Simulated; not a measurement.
The calculation used DFT PBE, scalar-relativistic, plane waves, PAW. All cells share a 420 eV cutoff and Γ-centred k meshes spaced at most about 0.3 Å⁻¹ (about 0.25 or finer for metals, 2π included). No spin polarisation in the final relaxations.

Temperature and zero-point effects are left out.

Two forms of CsGe2O4 were relaxed alike.

A.

```yaml
crystal:
  lattice:
    - [5.75952, 0.00000, 0.00000]
    - [0.00000, 5.75952, 0.00000]
    - [0.00000, 0.00000, 9.09977]
  atoms:
    - { symbol: Cs, position: [0.00000, 0.50000, 0.00000] }
    - { symbol: Cs, position: [0.50000, 0.00000, 0.50000] }
    - { symbol: Ge, position: [0.50000, 0.00000, 0.00000] }
    - { symbol: Ge, position: [0.00000, 0.50000, 0.50000] }
    - { symbol: Ge, position: [0.00000, 0.00000, 0.25000] }
    - { symbol: Ge, position: [0.00000, 0.00000, 0.75000] }
    - { symbol: O, position: [0.26720, 0.00000, 0.14890] }
    - { symbol: O, position: [0.73280, 0.00000, 0.14890] }
    - { symbol: O, position: [0.26720, 0.00000, 0.85110] }
    - { symbol: O, position: [0.73280, 0.00000, 0.85110] }
    - { symbol: O, position: [0.00000, 0.26720, 0.35110] }
    - { symbol: O, position: [0.00000, 0.73280, 0.35110] }
    - { symbol: O, position: [0.00000, 0.26720, 0.64890] }
    - { symbol: O, position: [0.00000, 0.73280, 0.64890] }
```

B.

```yaml
crystal:
  lattice:
    - [5.62259, 0.00000, 0.00000]
    - [0.00000, 5.62259, 0.00000]
    - [0.00000, 0.00000, 9.12010]
  atoms:
    - { symbol: Cs, position: [0.50000, 0.50000, 0.00000] }
    - { symbol: Cs, position: [0.50000, 0.50000, 0.50000] }
    - { symbol: Ge, position: [0.50000, 0.00000, 0.75000] }
    - { symbol: Ge, position: [0.00000, 0.50000, 0.25000] }
    - { symbol: Ge, position: [0.00000, 0.00000, 0.00000] }
    - { symbol: Ge, position: [0.00000, 0.00000, 0.50000] }
    - { symbol: O, position: [0.26462, 0.92819, 0.89447] }
    - { symbol: O, position: [0.73538, 0.07181, 0.89447] }
    - { symbol: O, position: [0.26462, 0.07181, 0.60553] }
    - { symbol: O, position: [0.73538, 0.92819, 0.60553] }
    - { symbol: O, position: [0.07181, 0.26462, 0.10553] }
    - { symbol: O, position: [0.92819, 0.73538, 0.10553] }
    - { symbol: O, position: [0.92819, 0.26462, 0.39447] }
    - { symbol: O, position: [0.07181, 0.73538, 0.39447] }
```

Question: Which form is favoured at zero pressure, and by what margin per atom?

Answer: They are level within the accuracy (5 meV/atom apart, with B the lower in these runs). A has space group P4_2/mmc (No. 131), 21.6 Å³/atom and no gap on its mesh; B has space group P-42c (No. 112), 20.6 Å³/atom and no gap. Counting O atoms around Cs and Ge (those within 1.25 times the shortest such distance or 1.15 times the sum of covalent radii; a plus sign parts nearer from farther groups), A has Cs 12, Ge 4 and B has Cs 4+4, Ge 4. Both come from invented guesses.

For metals, differences of a few meV/atom aren't resolved. Cells relaxed within their symmetry can be saddle points.

Of two of the runs behind this (PBE cell relaxation; inputs of 14 atoms), the shorter took 5.6 min of wall time and the longer 6 min, on one thread of Arm Neoverse V1 or Arm Neoverse V2. Launch command: `dft run input.yaml --threads 1 --pin off --max-ram 2560MiB --backend cpu --events-out ev --progress --plain --runs-dir out`. The hosts were shared with other jobs. The program was a development build.
